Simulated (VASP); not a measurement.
# C10H8 in VASP: a series of runs, part 2 of 2

VASP 6.6.1. Earlier steps stand in the parts before.

### 3 Relaxation of the atoms, PBE+D3(BJ)

INCAR reads:

```
SYSTEM = H4C5
PREC = Accurate ; ENCUT = 520
EDIFF = 1E-6 ; ISMEAR = 0
SIGMA = 0.01 ; LREAL = Auto
LASPH = .TRUE. ; NELM = 100
ALGO = Normal ; ISIF = 2
LWAVE = .FALSE. ; LCHARG = .FALSE.
GGA = PE ; IVDW = 12
IBRION = 2 ; NSW = 100
EDIFFG = -0.005
```

KPOINTS reads:

```
Automatic mesh
0
G
  1 1 1
  0 0 0
```

POSCAR reads:

```
H4C5
1.0
   16.8074475270      0.0000000000      0.0000000000
    0.0000000000     15.5200000000      0.0000000000
    0.0000000000      0.0000000000     11.0000000000
C H
10 8
Direct
    0.4999854870      0.5457474227      0.5000000000
    0.4268181562      0.5914948454      0.5000000000
    0.3536508254      0.5457474227      0.5000000000
    0.3536508254      0.4542525773      0.5000000000
    0.4268181562      0.4085051546      0.5000000000
    0.4999854870      0.4542525773      0.5000000000
    0.6463491746      0.5457474227      0.5000000000
    0.5731818438      0.5914948454      0.5000000000
    0.5731818438      0.4085051546      0.5000000000
    0.6463491746      0.4542525773      0.5000000000
    0.4268181562      0.6617268041      0.5000000000
    0.2974871700      0.5808634021      0.5000000000
    0.2974871700      0.4191365979      0.5000000000
    0.4268181562      0.3382731959      0.5000000000
    0.7025128300      0.5808634021      0.5000000000
    0.5732041244      0.6617268000      0.5000000000
    0.5732041244      0.3382732000      0.5000000000
    0.7025128300      0.4191365979      0.5000000000
```

Potentials or basis: VASP PAW PBE potentials, release 64 (C, H).

Started as:

```
> cat potpaw_PBE.64/C/POTCAR potpaw_PBE.64/H/POTCAR > POTCAR
> mpirun -np 1 vasp_gam > vasp.out
```

OUTCAR:

```text
SYSTEM = H4C5
   PREC = Accurate
   ENCUT = 520
   EDIFF = 1E-6
   ISMEAR = 0
   LREAL = Auto
   LASPH = .TRUE.
   NELM = 100
   ISIF = 2
   GGA = PE
   IVDW = 12
   IBRION = 2
   NSW = 100
   EDIFFG = -0.005
 IVDW          = 12

 ion  position               nearest neighbor table
   1  0.500  0.546  0.500-   2 1.42   6 1.42   8 1.42
   2  0.427  0.591  0.500-  11 1.09   3 1.42   1 1.42
   3  0.354  0.546  0.500-  12 1.09   2 1.42   4 1.42
   4  0.354  0.454  0.500-  13 1.09   5 1.42   3 1.42
   5  0.427  0.409  0.500-  14 1.09   4 1.42   6 1.42
   6  0.500  0.454  0.500-   5 1.42   1 1.42   9 1.42
   7  0.646  0.546  0.500-  15 1.09   8 1.42  10 1.42
   8  0.573  0.591  0.500-  16 1.09   7 1.42   1 1.42
   9  0.573  0.409  0.500-  17 1.09  10 1.42   6 1.42
  10  0.646  0.454  0.500-  18 1.09   9 1.42   7 1.42
  11  0.427  0.662  0.500-   2 1.09
  12  0.297  0.581  0.500-   3 1.09
  13  0.297  0.419  0.500-   4 1.09
[... 369 lines left out ...]

--------------------------------------- Ionic step       16  -------------------------------------------

 number of electron      47.9999995 magnetization

------------------------ aborting loop because EDIFF is reached ----------------------------------------
[... 107 lines left out ...]
--------------------------------------- Ionic step       18  -------------------------------------------

 number of electron      47.9999995 magnetization

 Free energy of the ion-electron system (eV)
  ---------------------------------------------------
  ext. energy  EPLUGINS =         0.00000000
  ---------------------------------------------------
  free energy    TOTEN  =      -119.58963971 eV

  energy without entropy =     -119.58963971  energy(sigma->0) =     -119.58963971

 E-fermi :  -5.0933     XC(G=0):  -0.8305

 val. band max:       -5.1816344867   @ k =   0.0000   0.0000   0.0000
 cond. band min:      -1.7984153876   @ k =   0.0000   0.0000   0.0000
 fundamental gap:      3.3832190991
 Fermi energy:        -5.0932635611

 k-point     1 :       0.0000    0.0000    0.0000
  band No.  band energies     occupation
      1     -21.4408      2.00000
      2     -20.0819      2.00000
      3     -18.8498      2.00000
      4     -18.0223      2.00000
      5     -17.4427      2.00000
      6     -15.1255      2.00000
[... 75 lines left out ...]
  FREE ENERGIE OF THE ION-ELECTRON SYSTEM (eV)
  ---------------------------------------------------
  free  energy   TOTEN  =      -120.1677456898 eV

  energy  without entropy=     -120.1677456898  energy(sigma->0) =     -120.16774569

 reached required accuracy - stopping structural energy minimisation
```

OSZICAR:

```text
N       E                     dE             d eps       ncg     rms          rms(c)
DAV:   1     0.585755535854E+03    0.58576E+03   -0.11904E+04    68   0.877E+02
DAV:   2     0.106810570564E+03   -0.47894E+03   -0.44301E+03   120   0.170E+02
DAV:   3    -0.104261895143E+03   -0.21107E+03   -0.19842E+03    88   0.132E+02
[... 190 lines left out ...]
DAV:   3    -0.119589639985E+03    0.12978E-05   -0.19005E-05    78   0.220E-02    0.529E-03
DAV:   4    -0.119589639919E+03    0.66083E-07   -0.26238E-06    62   0.838E-03
  17 F= -.12016774E+03 E0= -.12016774E+03  d E =-.576501E-04
       N       E                     dE             d eps       ncg     rms          rms(c)
DAV:   1    -0.119589639519E+03    0.46543E-06   -0.81761E-05    70   0.492E-02    0.319E-03
DAV:   2    -0.119589639708E+03   -0.18891E-06   -0.22884E-06    54   0.813E-03
  18 F= -.12016775E+03 E0= -.12016775E+03  d E =-.600789E-04
```

CONTCAR:

```text
H4C5
   1.00000000000000
    16.8074475270000008    0.0000000000000000    0.0000000000000000
     0.0000000000000000   15.5199999999999996    0.0000000000000000
     0.0000000000000000    0.0000000000000000   11.0000000000000000
  C               H
    10     8
Direct
     0.5000000273909118    0.5462885958604764    0.5000000000000000
     0.4259915073542659    0.5904409434303435    0.5000000000000000
     0.3551208081116671    0.5456192512205936    0.5000000000000000
     0.3551208081116671    0.4543807487794062    0.5000000000000000
     0.4259915073542659    0.4095590565696563    0.5000000000000000
     0.5000000273909118    0.4537114041395237    0.5000000000000000
[... 10 lines left out ...]
     0.5737705267653580    0.3392041670106118    0.5000000000000000
     0.7012912159571739    0.4196647376355546    0.5000000000000000

  0.00000000E+00  0.00000000E+00  0.00000000E+00
  0.00000000E+00  0.00000000E+00  0.00000000E+00
  0.00000000E+00  0.00000000E+00  0.00000000E+00
  0.00000000E+00  0.00000000E+00  0.00000000E+00
  0.00000000E+00  0.00000000E+00  0.00000000E+00
  0.00000000E+00  0.00000000E+00  0.00000000E+00
[... 10 lines left out ...]
  0.00000000E+00  0.00000000E+00  0.00000000E+00
  0.00000000E+00  0.00000000E+00  0.00000000E+00
```

It took 22 min on 1 thread of Intel Xeon 6975P-C (Granite Rapids), shared host; peak memory 1.9 GiB.

What came out:

| Quantity | Value |
| --- | --- |
| Free energy | -120.1677 eV |
| Energy gained by relaxing | 8.6 meV/atom |
| Ionic steps | 18 |
| Largest force after relaxing | 0.005 eV/Å |
| Gap between the frontier levels | 3.38 eV |
| Dispersion energy per atom | -0.032 eV |

Forces on the atoms (eV/Å):
```
C    0.000  0.001  0.000
C   -0.002 -0.002  0.000
C   -0.001  0.002  0.000
C   -0.001 -0.002  0.000
C   -0.002  0.002  0.000
C    0.000 -0.001  0.000
C    0.000  0.001  0.000
C    0.003 -0.002  0.000
C    0.003  0.002  0.000
C    0.000 -0.001  0.000
H   -0.004 -0.002  0.000
H   -0.002  0.004  0.000
H   -0.002 -0.004  0.000
H   -0.004  0.002  0.000
H    0.002  0.004  0.000
H    0.003 -0.002  0.000
H    0.003  0.002  0.000
H    0.002 -0.004  0.000
```

The path:
```
step  energy change (eV)  largest force (eV/Å)  pressure (GPa)
   1              0.0000                1.8324           -0.19
   2              1.8269                8.6213            0.22
   3             -0.1281                0.3367           -0.15
   4             -0.1282                0.3298           -0.15
   5             -0.1351                0.7003           -0.06
   6             -0.1420                0.3356           -0.10
   7             -0.1495                0.3302           -0.02
   8             -0.1510                0.2202           -0.04
   9             -0.1526                0.2150            0.00
  10             -0.1541                0.0859           -0.02
  11             -0.1542                0.1440           -0.01
  12             -0.1547                0.0514           -0.01
  13             -0.1548                0.0479           -0.01
  14             -0.1548                0.0349           -0.01
  15             -0.1549                0.0261           -0.01
  16             -0.1550                0.0312           -0.01
  17             -0.1550                0.0074           -0.01
  18             -0.1550                0.0050           -0.01
```

Final structure:
```xyz
18
Lattice="16.8074 0.0000 0.0000 0.0000 15.5200 0.0000 0.0000 0.0000 11.0000" Properties=species:S:1:pos:R:3 pbc="T T T"
C     8.4037    8.4784    5.5000
C     7.1598    9.1636    5.5000
C     5.9687    8.4680    5.5000
C     5.9687    7.0520    5.5000
C     7.1598    6.3564    5.5000
C     8.4037    7.0416    5.5000
C    10.8388    8.4680    5.5000
C     9.6476    9.1636    5.5000
C     9.6476    6.3564    5.5000
C    10.8388    7.0520    5.5000
H     7.1639   10.2555    5.5000
H     5.0206    9.0068    5.5000
H     5.0206    6.5132    5.5000
H     7.1639    5.2645    5.5000
H    11.7869    9.0068    5.5000
H     9.6436   10.2556    5.5000
H     9.6436    5.2644    5.5000
H    11.7869    6.5132    5.5000
```

Levels at points of the mesh, in eV from the valence-band top:
| k point | band 22 | band 23 | band 24 | band 25 | band 26 | band 27 |
| --- | --- | --- | --- | --- | --- | --- |
| (0.00, 0.00, 0.00) | -1.66 | -0.73 | 0.00 | 3.38 | 4.13 | 4.87 |
